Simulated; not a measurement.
Put Nb2PdS5 in C2/m (No. 12): Nb on 4i and 4i; Pd on 2c and 2a; S on 4i, 4i, 4i, 4i and 4i. The guess for Nb2PdS5 was proposed by analogy with related compounds.

Theory: DFT PBE, scalar-relativistic, plane waves, PAW. Cutoff 420 eV, Γ-centred mesh, Gaussian smearing, no spin polarisation.

Energies over the elements count from the elements' standard structures at the same level, with no fitted energy shifts.

Task: Give the relaxed lattice parameters and positions.

Result:

Space group C2/m (No. 12). a = 12.559 Å, b = 3.304 Å, c = 15.755 Å, α = 90.00°, β = 107.62°, γ = 90.00°
```tsv
atom	site	symmetry	x	y	z
Nb	4i	m	0.9305	0.5000	0.8182
Nb	4i	m	0.8552	0.0000	0.6243
Pd	2c	2/m	0.0000	0.0000	0.5000
Pd	2a	2/m	0.0000	0.0000	0.0000
S	4i	m	0.8533	0.5000	0.4964
S	4i	m	0.6691	0.5000	0.1166
S	4i	m	0.9207	0.0000	0.1173
S	4i	m	0.7433	0.0000	0.3083
S	4i	m	0.0057	0.5000	0.6905
```

Nb on its first site has 6 S at 2.47–2.48 Å and 2 Pd at 3.19 Å; Nb on its second site has 7 S at 2.49–2.73 Å and 1 Pd at 3.05 Å; Pd on its first site is surrounded by 4 S at 2.46 Å and 2 Nb at 3.05 Å; S on its first site is surrounded by 2 Pd at 2.46 Å and 3 Nb at 2.60–2.73 Å; 5 more sites not described. Another local minimum with the same sites may exist.

Task: Where does its energy lie, and is it a metal?

Result: The energy over the elements is −0.91 eV/atom and the gap on the 10×10×2 mesh of the 16-atom cell is 0 eV (the bands overlap slightly). A negative formation energy is needed for stability but isn't enough: competing phases decide.

The last run used Gaussian smearing of 0.10 eV. The zero gap may come from the functional, which often closes small gaps, or the cell may be a true semimetal. The reference form of S is held partly by dispersion forces, which this level lacks. A structure relaxed within its symmetry needn't be a true minimum.

Wall-clock times with 16 atoms in the input, where recorded: PBE single point (2 runs), 26 to 27 s each on 4 threads; PBE cell relaxation (2 runs), 69 to 84 s each on 1 to 4 threads. They ran on Arm Neoverse V2. Launch command of the longest: `dft run input.yaml --threads 1 --pin off --max-ram 2560MiB --backend cpu --events-out ev --progress --plain --runs-dir out`. The times give a sense of scale, and aren't a controlled comparison. The hosts were shared with other jobs. The program was a development build.
